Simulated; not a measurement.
Level of theory: DFT PBE, scalar-relativistic, plane waves, PAW. Settings: cutoff 420 eV, Γ-centred meshes spaced at most about 0.3 Å⁻¹, and about 0.25 Å⁻¹ or finer for metals (2π included), Gaussian smearing. No spin polarisation in the final relaxations.

These are static total energies at zero pressure.

Two relaxed structures of Be2B:

1.

```xyz
12
Lattice="3.6433 0.0000 0.0000 1.5491 5.0797 0.0000 1.2229 1.3641 5.5822" Properties=species:S:1:pos:R:3 pbc="T T T"
Be    3.0913    0.9956    2.2144
Be    2.8951    1.7552    4.2995
Be    4.5373    4.7346    0.6142
Be    2.3049    5.4537    4.1129
Be    2.8022    4.6311    2.1707
Be    3.9768    5.1529    5.5267
Be    1.1729    1.1064    0.7054
Be    1.2397    1.9928    2.8580
B     2.1154    4.2712    5.4966
B     3.1013    2.8166    2.8206
B     3.8240    2.8236    1.3682
B     2.5773    3.6112    4.0972
```

2.

```xyz
6
Lattice="0.0000 3.7993 5.3163 1.5550 0.0000 5.3163 1.5550 3.7993 0.0000" Properties=species:S:1:pos:R:3 pbc="T T T"
Be    1.5550    2.6997    4.3263
Be    1.5550    4.8988    6.3063
Be    1.5550    2.6997    6.3063
Be    1.5550    4.8988    4.3263
B     0.0000    1.8996    2.6582
B     1.5550    1.8996    2.6582
```

Task: Which is lower in energy, and by how much?

Result: Cell 1 is lower, by 0.48 eV/atom. Cell 1 has space group P1 (No. 1), 8.6 Å³/atom and no gap on its mesh; cell 2 has space group Fmmm (No. 69), 10.5 Å³/atom and no gap. Counting B atoms around Be (those within 1.25 times the shortest such distance or 1.15 times the sum of covalent radii, 1.27 where that leaves under three; a plus sign parts nearer from farther groups; a slash parts the counts of unlike sites), cell 1 has Be 1+1/2/1+2/2+1/3/3+1 and cell 2 has Be 1. Cell 1 and cell 2 both hold B–B chains. The denser one is the lower, and pressure would at first widen the difference. Even the lower one lies +0.19 eV/atom against the reference forms of the elements (uncorrected), so neither is stable at this level. Both come from invented guesses. The part of the Crystallography Open Database at hand lists Be2B in space group No. 225, which no cell shown has.

Cells relaxed within their symmetry can be saddle points. The P1 cell of Be2B came from shaking the Fmmm one.

Of two of the runs behind this (PBE cell relaxation; inputs of 6 to 12 atoms), the shorter took 2.6 min of wall time and the longer 7.8 min, on one thread of Intel Xeon at 2.6 GHz (Ice Lake). Launch command: `dft run input.yaml --threads 1 --pin off --max-ram 2560MiB --backend cpu --events-out ev --progress --plain --runs-dir out`. The hosts were shared with other jobs. The program was a development build.
